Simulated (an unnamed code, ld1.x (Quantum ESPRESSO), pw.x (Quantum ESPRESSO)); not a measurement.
## pw.x on fcc N: one setting changed

Potential: PAW, ld1.x (Quantum ESPRESSO) 7.5, PBEsol; core [He], reference 2s2 2p1.5; waves: 2s (bound): rcut 0.92, rcutus 1.20 bohr; 2s channel at -2.55 Ry: rcut 0.92, rcutus 1.20 bohr; 2p (bound): rcut 1.72, rcutus 1.92 bohr; 2p channel at 1.05 Ry: rcut 1.72, rcutus 1.92 bohr; 3d channel at 0.3 Ry: rc 2.06 bohr; local part: the d channel; core correction: a·sin(br)/r model core, default radius (core density twice the valence density); augmentation: BESSEL, radius 0.72 bohr.

The reference run (k-mesh 18³, cutoffs 45/360 Ry, Fermi–Dirac 0.01 Ry, mixing_beta 0.4, conv_thr 1e-9, no spin) gives -0.93 GPa at 7.215 Å³/atom, where all-electron LAPW gives 0.53 GPa. This run, with its own iteration cap, changes k-mesh points per axis to 1, a wrong or extreme entry chosen on purpose.

```
&control
  calculation='scf', prefix='x', pseudo_dir='./', outdir='./tmp', tstress=.true., disk_io='none'
/
&system
  ibrav=0, nat=1, ntyp=1, ecutwfc=45, ecutrho=360, nbnd=9,
  occupations='smearing', smearing='fd', degauss=0.01
/
&electrons
  conv_thr=1e-09, mixing_beta=0.4, electron_maxstep=70
/
ATOMIC_SPECIES
N 1.0 N.UPF
CELL_PARAMETERS angstrom
  0.00000000 1.53368245 1.53368245
  1.53368245 0.00000000 1.53368245
  1.53368245 1.53368245 0.00000000
ATOMIC_POSITIONS crystal
N 0.0000 0.0000 0.0000
K_POINTS automatic
1 1 1 0 0 0
```

```bash
pw.x < N.scf.in > N.scf.out
```

Problem. How does the run end?

Solution. It converges in 13 iterations; the free energy moves by +11.31 eV/atom and the pressure by +280.59 GPa. The result is not a property of the crystal.

```
Message from routine setup:
     using ibrav=0 with symmetry is DISCOURAGED, use correct ibrav instead
     lattice parameter (alat)  =       4.0987  a.u.
     unit-cell volume          =      48.6892 (a.u.)^3
     number of electrons       =         5.00
     number of Kohn-Sham states=            9
     kinetic-energy cutoff     =      45.0000  Ry
     charge density cutoff     =     360.0000  Ry
     scf convergence threshold =      1.0E-09
     Exchange-correlation= SLA  PW   PSX  PSC
     number of k points=     1  Fermi-Dirac smearing, width (Ry)=  0.0100
     iteration #  1     ecut=    45.00 Ry     beta= 0.40
     total energy              =     -26.50350006 Ry
     estimated scf accuracy    <       0.08641216 Ry
     iteration #  2     ecut=    45.00 Ry     beta= 0.40
     total energy              =     -26.58901350 Ry
     estimated scf accuracy    <       0.05714313 Ry
     iteration #  3     ecut=    45.00 Ry     beta= 0.40
     total energy              =     -26.64606144 Ry
     estimated scf accuracy    <       0.04614249 Ry
     [... 7 iterations left out ...]
     iteration # 11     ecut=    45.00 Ry     beta= 0.40
     total energy              =     -26.66422433 Ry
     estimated scf accuracy    <          3.3E-09 Ry
     iteration # 12     ecut=    45.00 Ry     beta= 0.40
     total energy              =     -26.66422438 Ry
     estimated scf accuracy    <          6.2E-09 Ry
     iteration # 13     ecut=    45.00 Ry     beta= 0.40
     the Fermi energy is    15.8600 ev
!    total energy              =     -26.66422442 Ry
     estimated scf accuracy    <          7.8E-10 Ry
     smearing contrib. (-TS)   =      -0.04158883 Ry
     The total energy is F=E-TS. E is the sum of the following terms:
     one-electron contribution =       4.10265363 Ry
     hartree contribution      =       4.06415237 Ry
     xc contribution           =      -7.56199044 Ry
     ewald contribution        =     -19.77433892 Ry
     one-center paw contrib.   =      -7.45311222 Ry
     convergence has been achieved in  13 iterations
          total   stress  (Ry/bohr**3)                   (kbar)     P=     2796.61
     Message from routine punch:
     Nothing written, as per user request (disk_io='none')
```

The run took about 0.8 s on one core of a shared host (Neoverse-V2, 96 threads, 742 GiB, load 19).
